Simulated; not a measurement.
**Ti₃RuO₈: stable or not**

The cell was found from a structure generator's guess, not taken from experiment.

Computed with DFT PBE, scalar-relativistic, plane waves, PAW. Cutoff 420 eV, Γ-centred 10×10×4 mesh (12-atom cell), Gaussian smearing of 0.10 eV, no spin polarisation.

```
Ti Ru O
1.0
     3.78990    0.00000    0.00000
     0.00000    3.78990    0.00000
     0.00000    0.00000    9.91388
Ti Ru O
3 1 8
Cartesian
  0.0000 1.8950 2.4247
  1.8950 0.0000 7.4892
  1.8950 1.8950 0.0000
  0.0000 0.0000 4.9569
  0.0000 0.0000 7.0192
  1.8950 1.8950 2.0003
  0.0000 1.8950 4.4586
  1.8950 0.0000 9.4849
  0.0000 0.0000 2.8947
  1.8950 1.8950 7.9135
  0.0000 1.8950 0.4290
  1.8950 0.0000 5.4553
```

The zero of energy is the elements' standard structures at the same level (O₂ as a molecule); no fitted shifts are applied.

Question: These tests were run: energy against the elements; random kick, then relaxation without symmetry; phonons on a 2×2×1 q mesh. What do they show?

Answer:

```csv
test,result
energy against the elements,−2.46 eV/atom
"random kick, then relaxation without symmetry",returns
phonons on a 2×2×1 q mesh,"no imaginary mode on the mesh, but the interpolation dips to 55i cm⁻¹ between its points"
```

It fails none of these tests outright. Whether a mixture of other phases lies lower isn't tested here. Undecided within the accuracy: phonons on a 2×2×1 q mesh.

The kick test ran on a coarse mesh. The run for the phonons used a 10×10×4 k mesh and Fermi–Dirac smearing of 0.15 eV.

Wall time of the runs, where recorded: PBE single point (12 atoms), 32 s; PBE cell relaxation (2 runs, 12 atoms), 80 s to 3.5 min each; PBE phonon run, 53 min. They ran on 4 threads of Arm Neoverse V1. Launch command: `dft run input.yaml --threads 4 --pin off --max-ram 8192MiB --backend cpu --events-out ev --progress --plain --runs-dir out`. This isn't a like-for-like benchmark. The hosts were shared with other jobs. The program was a development build.
